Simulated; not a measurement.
# Structure search: one Zn4O candidate

These are results of DFT PBE, scalar-relativistic, plane waves, PAW, not measurements. Cutoff 420 eV, Gaussian smearing, Γ-centred meshes. Cell and atoms relax first on a coarse mesh, the cell is then made exact in the group found at 0.06 to 0.08 Å, and last on a converged mesh; the steps can't lower the symmetry of their start. No spin polarisation.

The cell of Zn4O is invented: species swapped into a database cell of FeCu4 (R-3m, No. 166), with O on the Fe sites and Zn on the Cu sites. Its size is a rough estimate.

```cif
data_structure
_symmetry_space_group_name_H-M 'P 1'
_symmetry_Int_Tables_number 1
_cell_length_a 10.8827
_cell_length_b 10.8827
_cell_length_c 10.8827
_cell_angle_alpha 13.829
_cell_angle_beta 13.829
_cell_angle_gamma 13.829
_cell_volume 64.08
loop_
_atom_site_label
_atom_site_type_symbol
_atom_site_fract_x
_atom_site_fract_y
_atom_site_fract_z
_atom_site_occupancy
Zn1 Zn 0.40018 0.40018 0.40018 1
Zn2 Zn 0.80005 0.80005 0.80005 1
Zn3 Zn 0.19995 0.19995 0.19995 1
Zn4 Zn 0.59982 0.59982 0.59982 1
O1 O 0.00000 0.00000 0.00000 1
```

Energies over the elements count from the elements' standard structures at the same level (O₂ as a molecule), with no fitted energy shifts.

Q: What does it relax into?

A: The symmetry stays R-3m (No. 166). The volume per atom grows by 5.9 %, from 12.8 to 13.6 Å³. The shortest distance goes from 2.62 Å (O–O and Zn–Zn) to 2.17 Å (Zn–O). The ratio c/a of the conventional cell changes by a factor of 0.72. Conventional cell: a = 2.982 Å, c = 26.444 Å. Around Zn on its first site lie 3 O at 2.17 Å, 3 Zn at 2.68 Å, 6 Zn at 2.98 Å and 3 Zn at 3.15 Å; Zn on its second site has 6 Zn at 2.68–2.69 Å and 6 Zn at 2.98 Å; O has 6 Zn at 2.17 Å.

```cif
data_structure
_symmetry_space_group_name_H-M 'R-3m:H'
_symmetry_Int_Tables_number 166
_cell_length_a 2.9821
_cell_length_b 2.9821
_cell_length_c 26.4443
_cell_angle_alpha 90.000
_cell_angle_beta 90.000
_cell_angle_gamma 120.000
_cell_volume 203.66
loop_
_atom_site_label
_atom_site_type_symbol
_atom_site_symmetry_multiplicity
_atom_site_Wyckoff_symbol
_atom_site_fract_x
_atom_site_fract_y
_atom_site_fract_z
_atom_site_occupancy
Zn1 Zn 6 c 0.66667 0.33333 0.71659 1
Zn2 Zn 6 c 0.00000 0.00000 0.79432 1
O1 O 3 a 0.00000 0.00000 0.00000 1
```

Q: How does it come out in energy, and is it a metal?

A:

| Item | Value |
| --- | --- |
| Energy over the elements | −0.41 eV/atom |
| Gap on the 12×12×12 mesh of the 5-atom cell | 0 eV (a metal) |

The last run used Gaussian smearing of 0.10 eV. Symmetry constrained the relaxation, so the result can be a saddle point. Another cell of the same search, in P3m1, lies 14 meV/atom lower, so this cell isn't the stable form at this level.

Wall times with 5 atoms in the input, where recorded: PBE single point (2 runs), 8.2 to 8.9 s each; PBE cell relaxation (3 runs), 33 s to 1.8 min each. They ran on one thread of Intel Xeon 6975P-C (Granite Rapids). Launch command: `dft run input.yaml --threads 1 --pin off --max-ram 2560MiB --backend cpu --events-out ev --progress --plain --runs-dir out`. This isn't a like-for-like benchmark. The hosts were shared with other jobs. The program was a development build.
